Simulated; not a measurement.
SrBr₂ in the fluorite structure, relaxed with r2SCAN, was run under altered settings. All numbers are computed, without spin polarisation but where a row says otherwise.

```xyz
3
Lattice="0.0000 3.7026 3.7026 3.7026 0.0000 3.7026 3.7026 3.7026 0.0000" Properties=species:S:1:pos:R:3 pbc="T T T"
Sr    0.0000    0.0000    0.0000
Br    1.8513    1.8513    1.8513
Br    5.5538    5.5538    5.5538
```

The base run's other keys:
```yaml
kpoints:
  mp_grid: { grid: [4, 4, 4] }
hamiltonian:
  xc: hse06
scf:
  occupations: { method: fixed }
  n_extra_bands: 4
```

It takes 11 iterations with 1989 plane waves at 420 eV and 8 k points, and leaves a mean stress of +0.12 GPa. The gap over this mesh is 5.319 eV.

Outcomes, with energy and stress as changes against the base:

| setting | outcome | ΔF (meV/atom) | Δ mean stress (GPa) | gap on the mesh (eV) | iterations |
| --- | --- | --- | --- | --- | --- |
| PBE hybrid, exx coeff 0.35, omega 0.3 1/Å | converged | – | -0.1 | 5.481 | 12 |
| hamiltonian.xc: r2scan50 (cutoff then 500 eV) | converged | – | -0.6 | 7.901 | 21 |
| PBE hybrid, exx coeff 0.3, omega 0.2078 1/Å | converged | – | -0.1 | 5.551 | 12 |
| scf.exx.ecutfock_ratio: 2 | converged | 0.0 | 0.0 | 5.319 | 11 |
| scf.n_extra_bands: 5000 | refused | – | – | – | – |
| basis.ecutwfc: 40 | converged, warned | +55442 | +40.8 | 3.339 | 13 |

A dash marks a value that wasn't obtained or can't be compared. Stress is positive in compression.

- PBE hybrid, exx coeff 0.35, omega 0.3 1/Å. That is 35 % exact exchange, screened with ω = 0.3 1/Å, against HSE06's 25 % screened at 0.208 1/Å. The mean stress moves by -0.1 GPa and the gap on the mesh by +0.162 eV (to 5.481). Totals of different functionals aren't comparable.
- hamiltonian.xc: r2scan50. The cutoff follows the functional, from 420 to 500 eV. The mean stress moves by -0.6 GPa and the gap on the mesh by +2.582 eV (to 7.901). It's another functional on the same cell, so totals aren't comparable.
- PBE hybrid, exx coeff 0.3, omega 0.2078 1/Å. That is 30 % exact exchange, screened with ω = 0.2078 1/Å, against HSE06's 25 % screened at 0.208 1/Å. The mean stress moves by -0.1 GPa and the gap on the mesh by +0.232 eV (to 5.551). Totals of different functionals aren't comparable.
- scf.n_extra_bands: 5000. It is rejected at once. Error: inconsistent input (scf.n_extra_bands, basis.ecutwfc, kpoints): n_bands = 5012 exceeds the smallest per-k basis n_pw = 1964 (k-point 7, counted from 0 among those solved) — raise basis.ecutwfc or lower scf.n_extra_bands
- basis.ecutwfc: 40. 59 plane waves in place of 1989. The free energy moves by +55442 meV an atom, the mean stress by +40.8 GPa and the gap on the mesh by -1.979 eV (to 3.339). The basis is too small: these are errors of the cutoff. Warned: cutoff below recommended.

Within 1 meV an atom, 0.1 GPa and 0.005 eV of the base stay: scf.exx.ecutfock_ratio: 2.

Spin-orbit coupling is left out.

The program warns that its thresholds are loose for a hybrid's stress.

The meshes of the hybrids are coarse, so their gaps aren't converged to the digits shown.

Time and hardware: 6 of the runs behind this (inputs of 3 atoms) took 1.4 to 17 s of wall time each (median 8.8 s), on 4 threads (processor not recorded). For example: HSE06 single point, 9.3 s. Launch command: `dft run input.yaml --threads 4 --pin off --max-ram 3686MiB --backend cpu --events-out ev --progress --plain --runs-dir out`. The program was a development build.
